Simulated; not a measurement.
Input

```yaml
crystal:
  lattice:
    - [4.1486547507, 0.0, 0.0]
    - [-2.0743273754, 3.5928404057, 0.0]
    - [0.0, 0.0, 2.6058797603]
  atoms:
    - { symbol: Os, position: [1.0, 0.0, 1.0] }
    - { symbol: Os, position: [0.3333333333, 0.6666666667, 0.5] }
    - { symbol: Os, position: [0.6666666667, 0.3333333333, 0.5] }
hamiltonian:
  xc: lda
  pseudopotentials:
    kind: paw
    paw:
      Os: "pseudopotentials/Os.paw"
basis:
  ecutwfc: 420
  fft_grid_basis: typed
kpoints:
  mp_grid: { grid: [10, 10, 13], shift: [0, 0, 0] }
magnetization:
  spin_polarized: false
scf:
  occupations: { method: fermi_dirac, width: 0.1 }
  lower_state_search: "off"
output:
  stress: true
  write_density: true
  write_potential: true
  elf: true
  volumetric_format: npy
```

Output

```
Warning: the record states the generating functional pbe (its physics header spells it `PBE`), which answers neither for hamiltonian.xc's functional nor for the lda family's — results may be inconsistent (PPs are generated against a specific XC)
Engine: dft, aarch64-unknown-linux-gnu
Pseudopotentials: kind: paw
Pseudopotential: Os, paw, valence charge 16, recommended cutoff 420 eV (normal) 
Functional definition: SPW92
  exchange = slater_x
  correlation = pw_c
Crystal: 3 atoms, lattice volume = 38.842 Å³
Basis set: ecut = 420 eV, 747 PW (Γ)
Bands: 29, of which v1, the nominal top of the filled ones, is band 24 counted from 1 (23 counted from 0)
Symmetry: 24 space group operations
Space group: P6/mmm (ITA 191), of the structure as read, at distance tolerance 3.4e-5 Å
k-points: 98 of 1300
Non-local potential: Os, projectors of the file, l = 0: 3, l = 1: 2, l = 2: 2, l = 3: 1
PAW form: soft (Blöchl's): semilocal exchange-correlation on the pseudo side does not see the compensation charge
PAW frozen core: Os, regenerated for the run's functional, and the local potential with it (the file was generated under x = pbe(κ = 0.804, μ = 0.2195149727645171), c = pbe(β = 0.06672455060314922))
PAW one-centre angular grid: Os, 590 points (default); XC on 64 Gauss nodes
Initial density: superposition of atomic densities (neutral atoms: chi_scale 0, normalization atom), corrected by the library's trained network
Initial wavefunctions: pseudopotential atomic-orbital guess
Functional: x = slater, c = lda
SCF iter   1: F=—  HF=-33353.966454 eV  |F-HF|=—  |Δ(HF+E_count)|=         —  Δρ=1.27e-2  dr2=2.44e-2  ethr=1.77e-3  ⟨swp⟩=5.2  Hψ=10279  notcnv=0
SCF iter   2: F=—  HF=-33353.963037 eV  |F-HF|=—  |Δ(HF+E_count)|=   3.42e-3  Δρ=7.10e-3  dr2=9.15e-3  ethr=5.08e-5  ⟨swp⟩=1.1  Hψ=3634  notcnv=0
SCF iter   3: F=—  HF=-33353.961257 eV  |F-HF|=—  |Δ(HF+E_count)|=   1.78e-3  Δρ=3.63e-4  dr2=4.47e-5  ethr=1.91e-5  ⟨swp⟩=2.5  Hψ=4892  notcnv=0
SCF iter   4: F=—  HF=-33353.961252 eV  |F-HF|=—  |Δ(HF+E_count)|=   4.46e-6  Δρ=9.93e-5  dr2=3.64e-6  ethr=9.31e-8  ⟨swp⟩=2.3  Hψ=4690  notcnv=0
iter 5 did not close the SCF: its close was put off for the readings that it lacked (scf_convergence_deferred on its scf_iter line)
SCF iter   5: F=-33353.961251 eV  HF=-33353.961251 eV  |F-HF|=9.44e-9  |Δ(HF+E_count)|=   1.33e-6  Δρ=1.81e-5  dr2=4.57e-8  ethr=7.59e-9  ⟨swp⟩=2.0  Hψ=4359  notcnv=0
SCF iter   6: F=-33353.961251 eV  HF=-33353.961251 eV  |F-HF|=2.76e-9  |Δ(HF+E_count)|=   1.02e-8  Δρ=3.64e-6  dr2=3.55e-9  ethr=9.53e-11  ⟨swp⟩=5.2  Hψ=15836  notcnv=0
SCF 1 converged in 6 iterations: F = -33353.961251 eV  dr2 = 3.55e-9
SCF converged after 6 iterations
Free energy (F): -33353.961251 eV
Harris-Foulkes:  -33353.961251 eV  (|F-HF|=2.76e-9)
Internal energy: -33353.900352 eV  (E = F + TS)
E sigma→0 (E₀):  -33353.930801 eV
Entropy (-TS):   -0.060899 eV (-20.300 meV/atom)
Fermi energy:    28.367376 eV
--- Per-component energies (eV) ---
  E_band       = -102.632006
  E_kinetic    = 1704.360242
  E_local      = -2172.182740  (includes V_loc(G=0)·N_el)
  E_nonlocal   = 19.158192
  E_hartree    = 928.069445
  E_xc         = -801.329112
  E_vxc        = -859.572061  (∫ρ·V_xc dr)
  E_paw        = -26245.612252  (= ΣΔE_a)
  E_vpaw       = -650.531767  (= ΣTr[D̂ρ^β])
  E_aug_tail   = -0.000252  (compensation charges beyond the density's cutoff)
  E_ewald      = -6787.452076
  E_core_change = 1.088202  (= ΣΔE_core)
  E_smearing   = -0.060899  (= −TS)
  E_closure    = -0.000000  (closes the sum)
  Σ components = -33353.961251   (vs F -33353.961251, Δ=0.00e0)
--- Stress (GPa, compression-positive) ---
       44.049742      -0.000000       0.000000
        0.000000      44.049742       0.000000
        0.000000       0.000000      39.253124
  P = ⅓ Tr σ = 42.4509 GPa (424.509 kbar)
--- Band table (eV; the first three rows and the last of 98) ---
  k-point 0: bands = ["-58.5521", "-58.4173", "-58.2667", "-18.5405", "-18.5405", "-18.1237", "-18.1237", "-17.6511", "-17.2957", "-17.2374", "-17.1650", "-17.1650", "16.5439", "20.2332", "23.3741", "23.6930", "23.6930", "23.6995", "23.6995", "24.5100", "25.5542", "25.5542", "26.4997", "26.4997", "26.5626", "26.5626", "31.2815", "31.2815", "36.3205"]
  k-point 1: bands = ["-58.5471", "-58.4160", "-58.2637", "-18.5345", "-18.5345", "-18.1103", "-18.1103", "-17.6968", "-17.3522", "-17.2842", "-17.1695", "-17.1695", "16.7485", "20.4708", "23.3823", "23.3823", "23.4969", "23.4969", "23.7045", "24.7358", "25.4241", "25.4241", "26.5823", "26.5823", "26.8963", "26.8963", "31.1314", "31.1314", "36.1531"]
  k-point 2: bands = ["-58.5329", "-58.4125", "-58.2553", "-18.5178", "-18.5178", "-18.0721", "-18.0721", "-17.8214", "-17.5076", "-17.4126", "-17.1829", "-17.1829", "17.3288", "21.1276", "22.6480", "22.6480", "22.9937", "22.9937", "24.6730", "25.3656", "25.3656", "25.4194", "26.5580", "26.5580", "27.5853", "27.5853", "30.8267", "30.8267", "35.6687"]
  k-point 97: bands = ["-58.4143", "-58.3452", "-58.3158", "-18.8028", "-18.3667", "-18.2859", "-18.0456", "-17.9633", "-17.7717", "-17.7219", "-17.6783", "-17.1239", "19.7049", "21.2453", "22.1202", "22.1383", "22.5827", "22.9048", "23.6616", "24.5789", "25.2566", "25.6210", "27.4990", "29.6370", "30.0997", "31.3122", "31.7792", "31.8135", "33.9500"]
```

The run behind this (3 atoms in its input) took 3.4 s of wall time on 2 threads of Arm Neoverse V2. The host was shared, so the time is rough. The program was a development build.
